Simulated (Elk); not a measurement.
**A metal with nuclear charge 44.00 (Ru)**

Elk 11.2.3 (with local patches), all-electron APW+lo, PBE, scalar-relativistic bands, R·Kmax = 7.5, lmax = 8, energies extrapolated to zero smearing, Fermi–Dirac smearing of 0.054 eV, spheres of 2.39 bohr, meshes bcc 18×18×18, fcc 17×17×17, hcp 16×16×9; all structures at 14.46 Å³/atom, hcp at c/a = 1.62. For eight real non-magnetic metals such differences agreed with a second LAPW code within 2 meV/atom on the same meshes, but the meshes themselves leave up to 10 meV/atom. N(EF) comes from the interpolated density of states. The volume was set, not relaxed.

(1) Which structure is lowest at this volume?

Answers

(1) hcp, 105 meV/atom below fcc:

```tsv
structure	E − E(bcc, no spin) (meV/atom)	N(EF), interpolated DOS (states/eV/atom)
bcc	0.0	1.97
fcc	-484.2	1.19
hcp	-588.8	0.95
```

Run times: 3 timed runs behind this took 24 to 50 s of wall time each, on one thread of AMD EPYC 7R43 (Zen 3). Launch command: `OMP_NUM_THREADS=1 elk`. The hosts were shared with other jobs.
